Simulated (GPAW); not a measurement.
Crystal: CuO.

```
Cu O
1.0
     2.83633    0.00000    0.00000
    -1.41816    2.45633    0.00000
     0.00000    0.00000    2.76811
Cu O
1 1
Direct
  0.00000 0.00000 0.00000
  0.66667 0.33333 0.50000
```

Measurements of this composition are mostly on another form, of space group No. 15.

Program: GPAW 26.7.0. Alike in all runs: task band structure; no spin polarisation; cell as given; k mesh 8 × 8 × 7; cutoff (eV) 800; smearing fermi-dirac 0.05 eV.

Task: Order these runs on this cell by their pressure, lowest first.
A. level PBE; potentials or basis GPAW PAW data sets (gpaw-data 1.2.1), pw
B. level LDA; potentials or basis the program's PAW data sets (release 1.2.1) made for this functional, pw
C. level revPBE; potentials or basis the program's PAW data sets (release 1.2.1) made for this functional, pw
D. level AM05; potentials or basis PAW data sets generated in the run's folder for this functional, pw

Result: B (-15.4 GPa), D (-7.6 GPa), A (0.7 GPa), C (5.1 GPa).

Caveats: with this Cu data set, volumes or pressures lay over 1.5 % or 2 GPa off other programs in two to four cells of ten; an odd number of electrons without spin polarisation forces a metal; a magnetic or distorted state may lie lower; the run has no spin polarisation.

Wall time of the runs with 2 atoms in the input: revPBE band structure, 42 s; LDA band structure, 42 s; PBE band structure, 43 s; AM05 band structure, 52 s. They ran on one thread of Intel Xeon Platinum 8259CL (Skylake/Cascade Lake). The times give a sense of scale, and aren't a controlled comparison. The hosts were shared with other jobs.
